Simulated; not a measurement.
InGaN2 as one 8-atom ordering on the zincblende lattice, 8 atoms and 72 valence electrons in a cell of about 107 Å³, was run 8 times in a plane-wave code, each time on 4 threads of Arm Neoverse V2 (shared host).

```
                   run  k mesh  irreducible k  cutoff (eV)  plane waves  bands  SCF iterations  wall time  peak host memory (GiB)
       relaxation, PBE   8×4×6             60          420         2151     44              74          ?                       ?
    relaxation, r2SCAN   8×4×6             60          500         2701     44              36       83 s                    0.79
            bands, PBE   8×4×6             60          420         2111     42               7       13 s                    0.68
  single point, r2SCAN   8×4×6             60          500         2701     42               8          ?                       ?
   single point, HSE06   4×2×4             18          420         2111     42              17       64 s                     1.8
 single point, PBE+SOC   8×4×6             60          420         2111     84              10       57 s                     1.6
field response, r2SCAN   6×4×4             52          500         2701     44              16          ?                       ?
    single point, PBE0   4×2×4             18          420         2111     42              19          ?                       ?
```

Q: Estimate the missing times and memories.

A:

| run | wall time | peak host memory (GiB) |
| --- | --- | --- |
| single point, r2SCAN | 17 s | 0.71 |
| single point, PBE0 | 63 s | 1.8 |
| field response, r2SCAN | 4.3 min | 2.6 |
| relaxation, PBE | 56 s | 0.56 |

Only the levels marked +SOC include spin-orbit coupling.
